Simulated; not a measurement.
Input

```yaml
crystal:
  lattice:
    - [14.0, 0.0, 0.0]
    - [0.0, 14.4, 0.0]
    - [0.0, 0.0, 14.8]
  atoms:
    - { symbol: Mn, position: [0.5, 0.5, 0.5], spin: 7.0 }
  symmetry: { detect: false, time_reversal: true }
hamiltonian:
  xc: blyp
  pseudopotentials:
    kind: paw
    paw:
      Mn: "pseudopotentials/Mn.paw"
basis:
  ecutwfc: 420
  fft_grid_basis: typed
kpoints:
  mp_grid: { grid: [1, 1, 1], shift: [0, 0, 0] }
magnetization:
  spin_polarized: true
scf:
  occupations: { method: fermi_dirac, width: 0.01 }
output:
  write_density: true
  write_potential: true
  elf: true
  volumetric_format: npy
```

Output

```
Warning: where an SCF of this run starts from atoms to list the orders of its open shells, Mn (site 0, from 0) starts with 5.00 μB on its 3d shell, in the place of the 7.00 μB that the deck gives it: its open shells can hold no more by Hund's first rule. To start from spheres of the given moment, type scf.initial_density.shell_occupations: []
Engine: dft, aarch64-unknown-linux-gnu
Pseudopotentials: kind: paw
Pseudopotential: Mn, paw, valence charge 15, recommended cutoff 420 eV (normal) 
Functional definition: BLYP
  parameter beta = 0.0042
  parameter a = 0.04918
  parameter b = 0.132
  parameter c = 0.2533
  parameter d = 0.349
  exchange = b88_x(beta = beta)
  correlation = lyp_c(a = a, b = b, c = c, d = d)
Crystal: 1 atoms, lattice volume = 2983.680 Å³
Basis set: ecut = 420 eV, 58327 PW (Γ), exchange–correlation on 192×200×200 points (8 copies of the dense FFT grid, shifted against one another)
Bands: 15, of which v1, the nominal top of the filled ones, is band 8 counted from 1 (7 counted from 0)
Symmetry: 1 space group operations
k-points: 1
Non-local potential: Mn, projectors of the file, l = 0: 3, l = 1: 2, l = 2: 3, l = 3: 1
PAW form: soft (Blöchl's): semilocal exchange-correlation on the pseudo side does not see the compensation charge
PAW frozen core: Mn, regenerated for the run's functional, and the local potential with it (the file was generated under x = pbe(κ = 0.804, μ = 0.2195149727645171), c = pbe(β = 0.06672455060314922))
PAW one-centre angular grid: Mn, 590 points (default); XC on 64 Gauss nodes
Initial density: superposition of atomic densities (neutral atoms: chi_scale 0, normalization atom)
Starting moments: Σ|m| = 7 μB on 1 of 1 site
Initial wavefunctions: pseudopotential atomic-orbital guess
Functional: x = b88, c = lyp
iter 1 solved again at ethr=7.77e-4 eV; its pass at ethr=3.10e-3 eV (dr2=1.17e-1 eV) is discarded
SCF iter   1: F=—  HF=-3903.184101 eV  |F-HF|=—  |Δ(HF+E_count)|=         —  Δρ=2.66e-3 (↑2.66e-3 ↓4.06e-4)  dr2=1.20e-1  dr2_m=6.33e-2  M=5.000 μB ∫|m|=5.065 μB  β_m=0.30  ethr=7.77e-4  ⟨swp⟩=1.0  Hψ=277  notcnv=0
Mixer restart at iter 1: flushing history
spin=Collinear: Resta preconditioning applied to the charge; magnetization (m = ρ↑ − ρ↓) channel mixes plain (no charge-response kernel on spin).
SCF iter   2: F=—  HF=-3903.121380 eV  |F-HF|=—  |Δ(HF+E_count)|=   6.27e-2  Δρ=9.51e-4 (↑9.51e-4 ↓4.63e-4)  dr2=8.51e-3  dr2_m=1.32e-2  M=5.000 μB ∫|m|=5.063 μB  β_m=0.38  ethr=7.77e-4  ⟨swp⟩=3.5  Hψ=67  notcnv=0
SCF iter   3: F=—  HF=-3903.119507 eV  |F-HF|=—  |Δ(HF+E_count)|=   1.87e-3  Δρ=2.78e-4 (↑2.75e-4 ↓2.78e-4)  dr2=3.36e-4  dr2_m=2.00e-3  M=5.000 μB ∫|m|=5.064 μB  β_m=0.60  ethr=5.68e-5  ⟨swp⟩=3.0  Hψ=75  notcnv=0  defer=1
SCF iter   4: F=—  HF=-3903.120391 eV  |F-HF|=—  |Δ(HF+E_count)|=   8.84e-4  Δρ=3.37e-6 (↑3.37e-6 ↓2.24e-6)  dr2=1.96e-7  dr2_m=1.78e-7  M=5.000 μB ∫|m|=5.066 μB  β_m=0.65  ethr=2.24e-6  ⟨swp⟩=2.5  Hψ=67  notcnv=0  defer=1
SCF iter   5: F=—  HF=-3903.120391 eV  |F-HF|=—  |Δ(HF+E_count)|=   8.41e-8  Δρ=2.15e-6 (↑2.15e-6 ↓8.39e-7)  dr2=9.85e-8  dr2_m=4.15e-8  M=5.000 μB ∫|m|=5.066 μB  β_m=0.82  ethr=1.30e-9  ⟨swp⟩=2.0  Hψ=45  notcnv=0  defer=1
iter 6 did not close the SCF: its close was put off for the exchange–correlation potential of the local minority spin (scf_convergence_deferred on its scf_iter line)
SCF iter   6: F=-3903.120391 eV  HF=-3903.120391 eV  |F-HF|=5.31e-9  |Δ(HF+E_count)|=   5.83e-9  Δρ=1.87e-7 (↑1.87e-7 ↓1.65e-7)  dr2=7.63e-9  dr2_m=1.57e-10  M=5.000 μB ∫|m|=5.066 μB  β_m=0.72  ethr=6.57e-10  ⟨swp⟩=8.0  Hψ=114  notcnv=0
SCF iter   7: F=-3903.120391 eV  HF=-3903.120391 eV  |F-HF|=3.37e-10  |Δ(HF+E_count)|=   1.96e-9  Δρ=6.57e-8 (↑6.57e-8 ↓4.88e-8)  dr2=5.55e-10  dr2_m=2.76e-11  M=5.000 μB ∫|m|=5.066 μB  ethr=5.08e-11  ⟨swp⟩=1.0  Hψ=75  notcnv=0
SCF 1 converged in 7 iterations: F = -3903.120391 eV  dr2 = 5.55e-10
iteration 7: the least curvature of the free energy that was read at this close is 0.469 (0.680 in the run's own bands): not negative
SCF converged after 7 iterations
Magnetization: 5.0000 μB (10.0000 up, 5.0000 down)
Absolute magnetization: 5.0656 μB (∫|ρ↑−ρ↓|, with the PAW one-centre terms)
Spin contamination: 0.0085 ħ² per cell (⟨S²⟩ above its minimum at these occupations)
Per-site moments (μB) at R_I (Å): [(5.000050092945235, 5.775)]
Free energy (F): -3903.120391 eV
Harris-Foulkes:  -3903.120391 eV  (|F-HF|=3.37e-10)
Internal energy: -3903.120391 eV  (E = F + TS)
E sigma→0 (E₀):  -3903.120391 eV
Fermi energy:    -4.048924 eV
--- Per-component energies (eV) ---
  E_band       = -536.313615
  E_kinetic    = 288.230517
  E_local      = -4770.241704  (includes V_loc(G=0)·N_el)
  E_nonlocal   = 251.101848
  E_hartree    = 2065.551102
  E_xc         = -105.555527
  E_vxc        = -133.903097  (∫ρ·V_xc dr)
  E_paw        = -1313.199195  (= ΣΔE_a)
  E_vpaw       = -302.603576  (= ΣTr[D̂ρ^β])
  E_aug_tail   = -0.000010  (compensation charges beyond the density's cutoff)
  E_ewald      = -319.019804
  E_core_change = 0.012382  (= ΣΔE_core)
  E_smearing   = -0.000000  (= −TS)
  E_closure    = 0.000000  (closes the sum)
  Σ components = -3903.120391   (vs F -3903.120391, Δ=0.00e0)
--- Band table (eV) ---
  k-point 0 ↑: bands = ["-86.8544", "-55.6261", "-55.6261", "-55.6261", "-7.7697", "-7.7697", "-7.7697", "-7.7697", "-7.7697", "-5.1978", "-1.2948", "-1.2941", "-1.2933", "-0.0833", "0.6097"]
  k-point 0 ↓: bands = ["-81.8522", "-50.7696", "-50.7696", "-50.7696", "-4.3735", "-3.7083", "-3.7083", "-3.7083", "-3.7083", "-3.7083", "-0.9999", "-0.9987", "-0.9972", "-0.0577", "0.6065"]
```

Launched by

```sh
dft run input.yaml --threads 4 --pin off --max-ram 8192MiB --backend cpu --events-out ev --progress --plain --runs-dir out
```

On 4 threads of Arm Neoverse V1 (shared host) this took about 72 s of wall time and 280 s of CPU time, with 1.7 GiB at the peak.
